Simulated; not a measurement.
Level of theory: DFT PBE, scalar-relativistic, plane waves, PAW. All cells share a 420 eV cutoff and Γ-centred k meshes spaced at most about 0.3 Å⁻¹ (about 0.25 or finer for metals, 2π included). No spin polarisation.

All energies are static (0 K, no zero-point motion).

Two forms of BaB3 were relaxed alike.

1.

```cif
data_structure
_symmetry_space_group_name_H-M 'Pm-3m'
_symmetry_Int_Tables_number 221
_cell_length_a 4.0832
_cell_length_b 4.0832
_cell_length_c 4.0832
_cell_angle_alpha 90.000
_cell_angle_beta 90.000
_cell_angle_gamma 90.000
_cell_volume 68.08
loop_
_atom_site_label
_atom_site_type_symbol
_atom_site_symmetry_multiplicity
_atom_site_Wyckoff_symbol
_atom_site_fract_x
_atom_site_fract_y
_atom_site_fract_z
_atom_site_occupancy
Ba1 Ba 1 a 0.00000 0.00000 0.00000 1
B1 B 3 c 0.00000 0.50000 0.50000 1
```

2.

```cif
data_structure
_symmetry_space_group_name_H-M 'Fm-3m'
_symmetry_Int_Tables_number 225
_cell_length_a 6.2782
_cell_length_b 6.2782
_cell_length_c 6.2782
_cell_angle_alpha 90.000
_cell_angle_beta 90.000
_cell_angle_gamma 90.000
_cell_volume 247.47
loop_
_atom_site_label
_atom_site_type_symbol
_atom_site_symmetry_multiplicity
_atom_site_Wyckoff_symbol
_atom_site_fract_x
_atom_site_fract_y
_atom_site_fract_z
_atom_site_occupancy
Ba1 Ba 4 a 0.00000 0.00000 0.00000 1
B1 B 4 b 0.50000 0.00000 0.00000 1
B2 B 8 c 0.25000 0.75000 0.75000 1
```

Question: Which is lower in energy, and by how much?

Answer: Cell 2 is lower, by 275 meV/atom. Cell 1 has the Cu3Au (L1_2) type, space group Pm-3m (No. 221), 17.0 Å³/atom and no gap on its mesh; cell 2 has the BiF3 (D0_3) type, space group Fm-3m (No. 225), 15.5 Å³/atom and no gap. Counting B atoms around Ba (those within 1.25 times the shortest such distance or 1.15 times the sum of covalent radii; a plus sign parts nearer from farther groups), cell 1 has Ba 12 and cell 2 has Ba 8+6. The denser one is the lower, and pressure would at first widen the difference. Even the lower one lies +2.02 eV/atom against the reference forms of the elements (uncorrected), so neither is stable at this level. In cell 1, Ba is surrounded by 12 B at 2.89 Å; B is surrounded by 4 Ba at 2.89 Å and 8 B at 2.89 Å. In cell 2, Ba has 8 B at 2.72 Å and 6 B at 3.14 Å; B on a site of symmetry m-3m has 8 B at 2.72 Å and 6 Ba at 3.14 Å; B on a site of symmetry -43m is surrounded by 4 B at 2.72 Å, 4 Ba at 2.72 Å and 6 B at 3.14 Å. Both come from invented guesses.

Cells relaxed within their symmetry can be saddle points.
